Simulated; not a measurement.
Input

```yaml
crystal:
  lattice:
    - [5.1992549739, 0.0, 0.0]
    - [0.0, 5.1992549739, 0.0]
    - [0.0, 0.0, 5.1992549739]
  atoms:
    - { symbol: Nb, position: [1.0, 0.0, 0.0] }
    - { symbol: Nb, position: [0.5, 0.5, 0.5] }
    - { symbol: Nb, position: [0.25, 0.0, 0.5] }
    - { symbol: Nb, position: [0.75, 1.0, 0.5] }
    - { symbol: Nb, position: [0.5, 0.25, 0.0] }
    - { symbol: Nb, position: [0.5, 0.75, 1.0] }
    - { symbol: Nb, position: [0.0, 0.5, 0.25] }
    - { symbol: Nb, position: [0.0, 0.5, 0.75] }
hamiltonian:
  xc: lda
  pseudopotentials:
    kind: paw
    paw:
      Nb: "pseudopotentials/Nb.paw"
basis:
  ecutwfc: 420
  fft_grid_basis: typed
kpoints:
  mp_grid: { grid: [7, 7, 7], shift: [0, 0, 0] }
magnetization:
  spin_polarized: false
scf:
  occupations: { method: fermi_dirac, width: 0.1 }
```

Output

```
Warning: the record states the generating functional pbe (its physics header spells it `PBE`), which answers neither for hamiltonian.xc's functional nor for the lda family's — results may be inconsistent (PPs are generated against a specific XC)
Engine: dft, x86_64-unknown-linux-gnu
Pseudopotentials: kind: paw
Pseudopotential: Nb, paw, valence charge 13, recommended cutoff 420 eV (normal) 
Functional definition: SPW92
  exchange = slater_x
  correlation = pw_c
Crystal: 8 atoms, lattice volume = 140.548 Å³
Basis set: ecut = 420 eV, 2777 PW (Γ)
Bands: 63, of which v1, the nominal top of the filled ones, is band 52 counted from 1 (51 counted from 0)
Symmetry: 48 space group operations
Space group: Pm-3n (ITA 223), of the structure as read, at distance tolerance 5.2e-5 Å
k-points: 20 of 343
Non-local potential: Nb, projectors of the file, l = 0: 3, l = 1: 2, l = 2: 2, l = 3: 1
PAW form: soft (Blöchl's): semilocal exchange-correlation on the pseudo side does not see the compensation charge
PAW frozen core: Nb, regenerated for the run's functional, and the local potential with it (the file was generated under x = pbe(κ = 0.804, μ = 0.2195149727645171), c = pbe(β = 0.06672455060314922))
PAW one-centre angular grid: Nb, 590 points (default); XC on 64 Gauss nodes
Initial density: superposition of atomic densities (neutral atoms: chi_scale 0, normalization atom), corrected by the library's trained network
Initial wavefunctions: pseudopotential atomic-orbital guess
Functional: x = slater, c = lda
SCF iter   1: F=—  HF=-35539.967425 eV  |F-HF|=—  |Δ(HF+E_count)|=         —  Δρ=7.69e-3  dr2=5.26e-2  ethr=1.77e-3  ⟨swp⟩=5.0  Hψ=4741  notcnv=0
SCF iter   2: F=—  HF=-35539.960296 eV  |F-HF|=—  |Δ(HF+E_count)|=   7.13e-3  Δρ=4.07e-3  dr2=1.07e-2  ethr=5.06e-5  ⟨swp⟩=1.0  Hψ=1460  notcnv=0
SCF iter   3: F=—  HF=-35539.958931 eV  |F-HF|=—  |Δ(HF+E_count)|=   1.36e-3  Δρ=4.51e-4  dr2=1.40e-4  ethr=1.03e-5  ⟨swp⟩=2.3  Hψ=1989  notcnv=0
SCF iter   4: F=—  HF=-35539.958945 eV  |F-HF|=—  |Δ(HF+E_count)|=   1.45e-5  Δρ=9.22e-5  dr2=8.26e-6  ethr=1.35e-7  ⟨swp⟩=1.5  Hψ=1542  notcnv=0
SCF iter   5: F=—  HF=-35539.958946 eV  |F-HF|=—  |Δ(HF+E_count)|=   1.06e-6  Δρ=1.03e-5  dr2=1.44e-7  ethr=7.94e-9  ⟨swp⟩=2.5  Hψ=1785  notcnv=0
SCF iter   6: F=-35539.958946 eV  HF=-35539.958946 eV  |F-HF|=2.39e-9  |Δ(HF+E_count)|=   2.14e-8  Δρ=2.15e-6  dr2=5.87e-9  ethr=9.62e-11  ⟨swp⟩=2.0  Hψ=2377  notcnv=0
SCF 1 converged in 6 iterations: F = -35539.958946 eV  dr2 = 5.87e-9
SCF converged after 6 iterations
Free energy (F): -35539.958946 eV
Harris-Foulkes:  -35539.958946 eV  (|F-HF|=2.39e-9)
Internal energy: -35539.594746 eV  (E = F + TS)
E sigma→0 (E₀):  -35539.776846 eV
Entropy (-TS):   -0.364200 eV (-45.525 meV/atom)
Fermi energy:    18.116538 eV
--- Per-component energies (eV) ---
  E_band       = -510.603892
  E_kinetic    = 3175.341428
  E_local      = -5520.259677  (includes V_loc(G=0)·N_el)
  E_nonlocal   = 997.612023
  E_hartree    = 1716.962270
  E_xc         = -1399.673777
  E_vxc        = -1706.563236  (∫ρ·V_xc dr)
  E_paw        = -23722.519734  (= ΣΔE_a)
  E_vpaw       = -890.657278  (= ΣTr[D̂ρ^β])
  E_aug_tail   = 0.000044  (compensation charges beyond the density's cutoff)
  E_ewald      = -10790.462879
  E_core_change = 3.405555  (= ΣΔE_core)
  E_smearing   = -0.364200  (= −TS)
  E_closure    = 0.000000  (closes the sum)
  Σ components = -35539.958946   (vs F -35539.958946, Δ=0.00e0)
```

Time and hardware: the run behind this (8 atoms in its input) needed 6 s (wall time) on 2 threads (processor not recorded). The program was a development build.
